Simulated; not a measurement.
A run of the program is set up as follows.

The input input.yaml:

```yaml
crystal:
  lattice:
    - [2.73911, 0.0, 0.0]
    - [0.0, 2.73911, 0.0]
    - [0.0, 0.0, 2.96042]
  atoms:
    - { symbol: Co, position: [0.0, 0.0, 0.0], spin: 2.5 }
    - { symbol: P, position: [0.5, 0.5, 0.5] }
hamiltonian:
  xc: pbe
  pseudopotentials: { kind: paw }
magnetization:
  spin_polarized: true
  initial_magnetization: 2.5
  spin_locking: { lock_magnetization: hard }
kpoints:
  mp_grid: { grid: [8, 8, 8] }
scf:
  occupations: { method: fermi_dirac, width: 0.05 }
  lower_state_search: "off"
output:
  forces: true
  stress: true
  eigenvalues: true
```

Potentials or basis: built-in PAW.

The run is started by

```bash
$ dft run input.yaml --threads 2 --pin off --max-ram 5632MiB --backend cpu --events-out ev --progress --plain --runs-dir out
```

(1) Predict the pressure.

Results:

(1) 22.0 GPa.

Caveat: the total moment is fixed, so each spin has its own Fermi level; a cell with one magnetic atom can't hold antiferromagnetic order, which such compounds often take; the thresholds are loose for stress.

The PBE single point behind this (2 atoms in its input) took 1.8 s of wall time on 2 threads of Arm Neoverse V2, with a peak memory of 0.3 GiB. The host was shared, so the time is rough. The program was a development build.
